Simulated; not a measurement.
The calculation used DFT PBE, scalar-relativistic, plane waves, PAW. Several structures of InReSb2Te from a search were relaxed, and the powder pattern of one of them was computed from 10° to 70° in 2θ (λ = 1.5406 Å).

Cu Kα1 powder pattern (kinematic, no thermal factors).
```
2θ (°)  relative intensity
 16.43                  19
 17.30                  40
 23.95                  55
 24.56                  19
 29.69                  53
 33.20                  45
 35.01                 100
 37.68                  24
 38.90                  10
 39.30                  11
 41.73                  19
 42.86                  24
 49.02                  60
 50.35                  36
 52.37                  18
 53.33                   4
 53.64                   2
 54.03                  12
 56.49                   5
 56.80                   4
 57.17                   2
 59.55                  13
 61.65                  30
 64.56                   5
 65.68                   2
 66.02                  13
 67.40                   9
 68.22                   6
 69.70                   2
```

**Question.** Which structure gives it?
A. Space group P3m1 (No. 156), trigonal, a = 3.848 Å, c = 10.932 Å. In is surrounded by 3 Te at 3.06 Å and 3 Sb at 3.54 Å; around Re lie 6 Sb at 2.69–2.75 Å; Sb on its first site has 3 Re at 2.75 Å and 1 Sb at 3.14 Å; Te has 1 Sb at 2.94 Å and 3 In at 3.06 Å; 1 more site not described.
B. Space group P-4m2 (No. 115), tetragonal, a = 5.122 Å, c = 5.392 Å. In has 2 Re at 2.70 Å, 4 Sb at 3.47 Å, 4 Te at 3.62 Å and 4 Sb at 3.98 Å; Re has 4 Sb at 2.59 Å and 2 In at 2.70 Å; Sb is surrounded by 2 Re at 2.59 Å, 2 In at 3.47 Å, 2 Te at 3.47 Å, 4 Sb at 3.69 Å, 2 In at 3.98 Å and 2 Te at 3.98 Å; Te has 4 Sb at 3.47 Å, 4 In at 3.62 Å and 4 Sb at 3.98 Å.
C. Space group Cm (No. 8), monoclinic, a = 7.723 Å, b = 4.569 Å, c = 7.992 Å, β = 90.6°. Around In lie 3 Re at 3.02–3.10 Å, 1 Te at 3.22 Å, 3 Sb at 3.22–3.25 Å and 2 Te at 3.42 Å; Re has 4 Sb at 2.60–2.62 Å and 3 In at 3.02–3.10 Å; Sb on its first site has 1 Re at 2.60 Å and 3 Te at 3.07–3.12 Å; Te is surrounded by 3 Sb at 3.07–3.12 Å, 1 In at 3.22 Å and 2 In at 3.42 Å; 1 more site not described.
D. Space group I4mm (No. 107), tetragonal, a = 5.332 Å, c = 9.226 Å. In has 1 Re at 2.85 Å, 4 Sb at 3.41 Å and 4 Sb at 3.64 Å; Re has 1 Te at 2.63 Å, 4 Sb at 2.69 Å and 1 In at 2.85 Å; Sb has 2 Re at 2.69 Å and 2 Te at 3.12 Å; Te has 1 Re at 2.63 Å and 4 Sb at 3.12 Å.

**Answer.** B. Its strongest line, at 2θ = 35.01°, has d = λ/(2 sin θ) = 2.561 Å and is the (2 0 0) reflection of the conventional P-4m2 cell with a = 5.122 Å, c = 5.392 Å. The others have their strongest lines at 33.6° (I4mm); 36.5° (P3m1); 40.2° (Cm). In energy it lies 57 meV/atom above the lowest of those shown.

These are computed cells and needn't be stable.

Timing: 4 of the runs behind this (PBE cell relaxation; inputs of 5 atoms) needed 94 s to 5.5 min of wall time each, on one thread of Intel Xeon Platinum 8259CL (Skylake/Cascade Lake). Launch command: `dft run input.yaml --threads 1 --pin off --max-ram 2560MiB --backend cpu --events-out ev --progress --plain --runs-dir out`. The hosts were shared, so the times are rough. The program was a development build.
